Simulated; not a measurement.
Method: DFT PBE, scalar-relativistic, plane waves, PAW. Settings: cutoff 420 eV, Γ-centred meshes spaced at most about 0.3 Å⁻¹, and about 0.25 Å⁻¹ or finer for metals (2π included), Gaussian smearing. No spin polarisation.

Each guess is relaxed in cell and atoms at zero pressure, on a coarse mesh first where it starts far from rest and then on a converged one. The steps can't lower the symmetry of the start, but it can rise. Energies are static (0 K, no zero-point motion).

Two unrelaxed guesses for Mg3ZnTe:

A.

```
CELL_PARAMETERS angstrom
4.59351 0.00000 0.00000
0.00000 4.59351 0.00000
0.00000 0.00000 5.57273
ATOMIC_POSITIONS crystal
Mg 0.00000 0.50000 0.00000
Mg 0.50000 0.00000 0.00000
Mg 0.00000 0.00000 0.00000
Zn 0.00000 0.00000 0.50000
Te 0.50000 0.50000 0.00000
```

B.

```
CELL_PARAMETERS angstrom
4.56198 0.00000 0.00000
0.00000 4.56198 0.00000
0.00000 0.00000 4.56198
ATOMIC_POSITIONS crystal
Mg 0.00000 0.50000 0.50000
Mg 0.50000 0.00000 0.50000
Mg 0.50000 0.50000 0.00000
Zn 0.00000 0.00000 0.00000
Te 0.50000 0.50000 0.50000
```

**Question.** Do they relax into the same structure? If not, which is lower?

**Answer.** No. A ends lower, by 140 meV/atom. A: P4/mmm at 23.5 Å³/atom → P4/mmm at 36.7 Å³/atom; B: Pm-3m at 19.0 Å³/atom → Pm-3m (antiperovskite type) at 33.6 Å³/atom. Counting Mg or Zn atoms around Te (for each partner element, those within 1.25 times its shortest distance or 1.15 times the sum of covalent radii, where it is the nearest in units of that sum or under 1.3), the end of A has Te 4 and the end of B has Te 6. End of A. Conventional cell: a = 5.887 Å, c = 5.291 Å. Mg on a site of symmetry mmm is surrounded by 2 Mg at 2.94 Å and 2 Te at 2.94 Å; around Zn lie 2 Mg at 2.65 Å; Te has 4 Mg at 2.94 Å; 1 more site not described. End of B. Conventional cell: a = 5.520 Å. Mg has 2 Te at 2.76 Å, 4 Zn at 3.90 Å and 8 Mg at 3.90 Å; around Zn lie 12 Mg at 3.90 Å (long against the sum of covalent radii); around Te lie 6 Mg at 2.76 Å.

Ends held by symmetry can be saddle points. Neither end is the lowest form computed: that has the antiperovskite type, space group Pm-3m (No. 221) and lies 267 meV/atom below the better end. Even the lowest of the cells shown lies +0.29 eV/atom against the elements. These runs have no spin–orbit coupling, which can matter for Te. Some candidate types were left out of the draw beforehand, so a known form may be missing.
